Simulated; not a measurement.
Level: r2SCAN, no spin polarisation; 500 eV; 9×9×9 Γ-centred mesh; cold occupations (width 0.2862 eV); the program, fixed geometry.

Computed maps in the lattice plane spanned by a (left to right, 4.04 Å, 12 points from zero) and b (bottom to top, 4.04 Å, 12 points from zero), 90° apart, at height 0.500 along c. The fields are smooth PAW ones with compensation charges, not the true ones near nuclei.

Valence density. Digits on a logarithmic scale: 0 up to 0.03 e/Å³, each further digit a factor of 1.6, 9 from 1.3 e/Å³ up:
```
569996555555
699999655555
699999655555
699999655555
569996555555
556665556665
555555569996
655555699999
655555699999
655555699999
555555569996
556665556665
```

ELF. Ten even steps from '0' (0.15) to '9' (0.72):
```
001110023332
014641034443
016961034443
014641034443
001110023332
100000100000
023332001110
034443014641
034443016961
034443014641
023332001110
100000100000
```

Problem. The cell is KNi₂P₂. Which atoms lie within 0.2 Å of this plane, and where (fractions of a and b)?

Solution. Ni at (0.75, 0.25), Ni at (0.25, 0.75). The whole cell:
```xyz
5
Lattice="0.0000 4.0406 0.0000 4.0406 0.0000 0.0000 2.0203 2.0203 -4.9022" Properties=species:S:1:pos:R:3 pbc="T T T"
K     0.0000    0.0000    0.0000
Ni    2.0203    4.0406   -2.4511
Ni    4.0406    2.0203   -2.4511
P     2.0203    2.0203   -1.2157
P     4.0406    4.0406   -3.6865
```

Origin: a known structure type with other elements, at an estimated volume, so it need not be a known compound. Caveats: no spin polarisation, so a magnetic state may lie lower; wide smearing.

Time and hardware: the run behind this (5 atoms in its input) took 61 s of wall time on one thread (processor not recorded). The program was a development build.
